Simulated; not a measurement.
Recipe of this trial structure of Zr₄Sb: species swapped into a database cell of Tl4Sn (R-3m, No. 166), with Zr on the Tl sites and Sb on the Sn sites. The dimensions are guesses.

```xyz
5
Lattice="1.4817 0.8555 12.0678 -1.4817 0.8555 12.0678 0.0000 -1.7109 12.0678" Properties=species:S:1:pos:R:3 pbc="T T T"
Zr    0.0000    0.0000   14.4061
Zr    0.0000    0.0000   28.9317
Zr    0.0000    0.0000    7.2717
Zr    0.0000    0.0000   21.7973
Sb    0.0000    0.0000    0.0000
```

Computed with an electronic-structure code, DFT PBE, scalar-relativistic, plane waves, PAW. Cutoff 420 eV, Gaussian smearing, Γ-centred meshes. Cell and atoms relax first on a coarse mesh, the cell is then made exact in the group found at 0.06 to 0.08 Å, and last on a converged mesh; the steps can't lower the symmetry of their start. No spin polarisation.

A guess keeps its type if space group and coordination stay and the shape of the cell changes little (axis ratios within about 15 %, angles within 6°); the volume may change.

Task: Does this structure survive the relaxation?

Result: It keeps its type. The symmetry stays R-3m (No. 166). The volume per atom grows by 28.5 %, from 18.4 to 23.6 Å³. The shortest distance goes from 2.90 Å (Zr–Sb) to 3.04 Å (Zr–Sb). The ratio c/a of the conventional cell changes by a factor of 0.90. Counting neighbours within 15 % of an atom's shortest distance, the start has Sb 12, Zr 12 and the end Sb 12, Zr 12.

The last run used a 12×12×12 mesh for its 5-atom cell and Gaussian smearing of 0.10 eV. Spin–orbit coupling, which can matter for Sb, is left out. A structure relaxed within its symmetry needn't be a true minimum. Another cell of the same search, in P4/nbm, lies 119 meV/atom lower, so this cell isn't the stable form at this level.

Wall-clock times, where recorded: PBE single point (5 atoms), 15 s; PBE cell relaxation (3 runs, 5 to 10 atoms), 17 s to 2 min each. They ran on one thread of AMD EPYC 9R45 (Zen 5). Launch command: `dft run input.yaml --threads 1 --pin off --max-ram 2560MiB --backend cpu --events-out ev --progress --plain --runs-dir out`. The times give a sense of scale, and aren't a controlled comparison. The hosts were shared, and the program was a development build.
